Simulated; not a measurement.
Molecular dynamics of BN

Input:

```yaml
crystal:
  lattice:
    - [7.53, 0.0, 0.0]
    - [-3.765, 6.521171, 0.0]
    - [0.0, 0.0, 12.0]
  atoms:
    - { symbol: B, position: [0.0, 0.0, 0.08333333] }
    - { symbol: "N", position: [0.22222222, 0.11111111, 0.08333333] }
    - { symbol: B, position: [1.0e-08, 0.33333334, 0.08333333] }
    - { symbol: "N", position: [0.22222223, 0.44444445, 0.08333333] }
    - { symbol: B, position: [1.0e-08, 0.66666668, 0.08333333] }
    - { symbol: "N", position: [0.22222223, 0.7777778, 0.08333333] }
    - { symbol: B, position: [0.33333333, 0.0, 0.08333333] }
    - { symbol: "N", position: [0.55555555, 0.11111111, 0.08333333] }
    - { symbol: B, position: [0.33333333, 0.33333334, 0.08333333] }
    - { symbol: "N", position: [0.55555555, 0.44444445, 0.08333333] }
    - { symbol: B, position: [0.33333334, 0.66666668, 0.08333333] }
    - { symbol: "N", position: [0.55555556, 0.7777778, 0.08333333] }
    - { symbol: B, position: [0.66666665, 0.0, 0.08333333] }
    - { symbol: "N", position: [0.88888887, 0.11111111, 0.08333333] }
    - { symbol: B, position: [0.66666666, 0.33333334, 0.08333333] }
    - { symbol: "N", position: [0.88888888, 0.44444445, 0.08333333] }
    - { symbol: B, position: [0.66666667, 0.66666668, 0.08333333] }
    - { symbol: "N", position: [0.88888889, 0.7777778, 0.08333333] }
basis:
  ecutwfc: 420.0
kpoints:
  mp_grid: { grid: [2, 2, 1] }
hamiltonian:
  xc: pbe
scf:
  occupations: { method: fermi_dirac, width: 0.05 }
  lower_state_search: "off"
md:
  timestep: 1.5
  n_steps: 160
  ensemble: nvt_nose_hoover
  temperature: 900.0
  initial_velocities: maxwell_boltzmann
  seed: 501378
  nose_hoover: { tau: 50.0, chain_length: 5 }
```

Launched with:

```bash
$ dft run input.yaml --threads 1 --pin off --max-ram 3072MiB --backend cpu --events-out ev --progress --plain --runs-dir out
```

It starts from a relaxed structure.

Output, in part (step lines):

```
md step     0: t =     0.00 fs  T =   900.0 K  F+E_penalty+E_count = -4881.84367350 eV  E_kin = 1.977678 eV  conserved = -4879.86599551 eV  (7 SCF iters)
md step     1: t =     1.50 fs  T =   845.0 K  F+E_penalty+E_count = -4881.71891327 eV  E_kin = 1.856909 eV  conserved = -4879.86202960 eV  (8 SCF iters)
md step     2: t =     3.00 fs  T =   706.6 K  F+E_penalty+E_count = -4881.40481832 eV  E_kin = 1.552616 eV  conserved = -4879.85246497 eV  (8 SCF iters)
md step     3: t =     4.50 fs  T =   549.9 K  F+E_penalty+E_count = -4881.04944657 eV  E_kin = 1.208255 eV  conserved = -4879.84217190 eV  (8 SCF iters)
md step     4: t =     6.00 fs  T =   444.4 K  F+E_penalty+E_count = -4880.81113526 eV  E_kin = 0.976512 eV  conserved = -4879.83691975 eV  (8 SCF iters)
md step     5: t =     7.50 fs  T =   425.8 K  F+E_penalty+E_count = -4880.77079246 eV  E_kin = 0.935675 eV  conserved = -4879.83943841 eV  (5 SCF iters)
md step     6: t =     9.00 fs  T =   478.4 K  F+E_penalty+E_count = -4880.89110585 eV  E_kin = 1.051351 eV  conserved = -4879.84713244 eV  (5 SCF iters)
md step     7: t =    10.50 fs  T =   551.0 K  F+E_penalty+E_count = -4881.05368204 eV  E_kin = 1.210691 eV  conserved = -4879.85481940 eV  (4 SCF iters)
[... lines left out ...]
md step   159: t =   238.50 fs  T =  1442.7 K  F+E_penalty+E_count = -4880.70243091 eV  E_kin = 3.170279 eV  conserved = -4879.84531003 eV  (5 SCF iters)
md step   160: t =   240.00 fs  T =  1552.5 K  F+E_penalty+E_count = -4880.93196090 eV  E_kin = 3.411432 eV  conserved = -4879.85082129 eV  (8 SCF iters)
```

The steps, from the saved trajectory:

| time (fs) | T (K) | potential energy less start (eV) | conserved less start (meV/atom) |
| --- | --- | --- | --- |
| 0.0 | 900 | 0.000 | 0.00 |
| 7.5 | 426 | 1.073 | 1.48 |
| 15.0 | 481 | 0.964 | 0.74 |
| 22.5 | 405 | 1.168 | 0.86 |
| 30.0 | 368 | 1.331 | 1.24 |
| 37.5 | 532 | 1.046 | 0.57 |
| 45.0 | 333 | 1.599 | 1.38 |
| 52.5 | 427 | 1.480 | 1.17 |
| 60.0 | 550 | 1.300 | 1.19 |
| 67.5 | 722 | 1.024 | 1.34 |
| 75.0 | 829 | 0.878 | 0.95 |
| 82.5 | 640 | 1.367 | 1.09 |
| 90.0 | 566 | 1.603 | 1.59 |
| 97.5 | 877 | 1.005 | 1.00 |
| 105.0 | 761 | 1.361 | 1.25 |
| 112.5 | 642 | 1.712 | 1.32 |
| 120.0 | 427 | 2.263 | 1.66 |
| 127.5 | 492 | 2.195 | 1.61 |
| 135.0 | 781 | 1.666 | 1.54 |
| 142.5 | 875 | 1.601 | 1.77 |
| 150.0 | 946 | 1.547 | 1.34 |
| 157.5 | 685 | 2.217 | 2.29 |
| 165.0 | 1176 | 1.203 | 1.18 |
| 172.5 | 1228 | 1.161 | 1.57 |
| 180.0 | 757 | 2.230 | 2.11 |
| 187.5 | 834 | 2.058 | 1.14 |
| 195.0 | 387 | 3.105 | 3.05 |
| 202.5 | 1114 | 1.523 | 0.77 |
| 210.0 | 770 | 2.368 | 2.46 |
| 217.5 | 825 | 2.307 | 1.87 |
| 225.0 | 918 | 2.150 | 1.49 |
| 232.5 | 896 | 2.303 | 2.56 |
| 240.0 | 1552 | 0.912 | 0.84 |

All steps were run. The conserved energy stayed within 3.1 meV per atom of its start (net change 0.84 meV per atom), so the integration is sound. A run of 0.24 ps of so small a system gives no equilibrium averages. Limits of this set-up: slab without dipole correction.

Mean squared displacements from the first frame to the last, about the centre of mass: B 0.01 Å², N 0.01 Å².

Last frame:

```xyz
18
Lattice="7.5300 0.0000 0.0000 -3.7650 6.5212 0.0000 0.0000 0.0000 12.0000" Properties=species:S:1:pos:R:3
B 0.029 -0.053 0.974
N 1.251 0.670 0.872
B -1.346 2.178 1.050
N 0.021 2.882 0.972
B -2.490 4.394 1.051
N -1.232 5.059 1.106
B 2.546 0.030 1.067
N 3.774 0.740 1.003
B 1.286 2.163 0.944
N 2.479 2.901 1.075
B 0.041 4.363 0.967
N 1.278 5.090 0.910
B 5.087 0.022 0.964
N 6.292 0.748 1.044
B 3.753 2.205 0.995
N 4.961 2.910 0.961
B 2.443 4.297 1.024
N 3.723 5.056 1.029
```

The run took 13 min on 1 thread of Intel(R) Xeon(R) Platinum 8259CL CPU @ 2.50GHz (Skylake/Cascade Lake) (shared host), peak memory 0.81 GiB.
